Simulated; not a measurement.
The elements of this relaxed trial crystal are hidden behind letters.

```
lattice vectors (Å)
   6.3750    0.0000    0.0000
   0.0000    6.3750    0.0000
   0.0000    0.0000    6.3750
fractional positions
X 0.0000 0.0000 0.0000
Z 0.5000 0.0000 0.5000
Z 0.0000 0.5000 0.5000
Z 0.5000 0.5000 0.0000
Q 0.2265 0.7735 0.7735
Q 0.7735 0.7735 0.2265
Q 0.7735 0.2265 0.7735
Q 0.2265 0.2265 0.2265
```

The calculation used an electronic-structure code, DFT PBE, scalar-relativistic, plane waves, PAW. Plane waves to 420 eV, a 4×4×4 mesh through Γ for the 8-atom cell and 0.02 eV Gaussian smearing; no spin polarisation.

- Space group: P-43m (No. 215)
- Conventional cell: a = 6.375 Å
- Volume per atom: 32.39 Å³
- Density: 5.49 g/cm³
- Energy over the elements: −0.404 eV/atom
- Gap on the 4×4×4 mesh of the 8-atom cell: 1.11 eV

Energies are uncorrected and count from the elements' standard states at the same level.

Task: X is an s-block element of period 2, Z is a d-block element of period 5 and Q is a p-block element of period 5. Which elements are they?

Result: X = Be, Z = Cd, Q = Te, so the formula is BeCd3Te4. Density times volume gives a mean mass of 5.49 × 32.39/1.6605 = 107.1 u per atom, and this set has 107.1 u. Be is surrounded by 4 Te at 2.50 Å; around Cd lie 4 Te at 2.86 Å; around Te lie 1 Be at 2.50 Å and 3 Cd at 2.86 Å. Other sets within the hints have nearly the same mass, so mass alone doesn't settle it; this one was computed.

Spin–orbit coupling, which can matter for Te, is left out. Kohn–Sham gaps at this level usually fall short of measured ones. The missing spin–orbit coupling can work the other way here. A later test with randomly moved atoms came back to the same energy, though modes that don't fit the test's cell weren't probed. Another cell of the same search, in Pmn2_1, lies 15 meV/atom lower, so this cell isn't the stable form at this level.

Timing: 3 of the runs behind this (PBE cell relaxation; inputs of 8 to 16 atoms) took 43 s to 2.4 min of wall time each, on 1 to 4 threads of Intel Xeon Platinum 8259CL (Skylake/Cascade Lake). Launch command of the longest: `dft run input.yaml --threads 4 --pin off --max-ram 10240MiB --backend cpu --events-out ev --progress --plain --runs-dir out`. The hosts were shared, so the times are rough. The program was a development build.
